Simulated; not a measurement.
Relaxed sheet of W₂NCl₂ (a trial structure of the M2XT2 fcc type):

```yaml
crystal:
  lattice:
    - [2.92301, 0.00000, 0.00000]
    - [-1.46151, 2.53140, 0.00000]
    - [0.00000, 0.00000, 35.85688]
  periodic: [true, true, false]
  atoms:
    - { symbol: W, position: [0.33333, 0.66667, 0.51404] }
    - { symbol: W, position: [0.66667, 0.33333, 0.43417] }
    - { symbol: N, position: [0.00000, 0.00000, 0.47411] }
    - { symbol: Cl, position: [0.66667, 0.33333, 0.56608] }
    - { symbol: Cl, position: [0.33333, 0.66667, 0.38213] }
```

Computed with an electronic-structure code, DFT PBE+D3(BJ), scalar-relativistic, plane waves, PAW. Plane waves to 420 eV, a k mesh through Γ of 15×15×1 on the computed 5-atom cell and Gaussian smearing (0.10 eV); no spin polarisation. The sheet is isolated along c (Coulomb cut-off).

Atoms relax at each strain; stress is positive in compression. Unstrained: gap none (metal or semimetal), thickness 6.596 Å.

Task: How does it respond to strain along x (y held) of -2, +2, +5 %?

Result:
```tsv
strain (%)	ΔE (meV/cell)	σxx (N/m)	σyy (N/m)	gap	thickness (Å)
-2	29.6	6.63	2.68	none (metal or semimetal)	6.636
+2	24.6	-5.27	-2.41	none (metal or semimetal)	6.554
+5	141.6	-11.14	-4.62	none (metal or semimetal)	6.475
```

Spin-orbit coupling is left out, which matters for the bands of heavy elements. Spin polarisation was left out, and a magnetic state may lie lower.

Wall time of the runs with 5 atoms in the input, where recorded: PBE+D3(BJ) cell relaxation, 2.7 min; PBE+D3(BJ) relaxation (3 runs), 2.7 to 3.5 min each. They ran on one thread (processor not recorded). This isn't a like-for-like benchmark. The program was a development build.
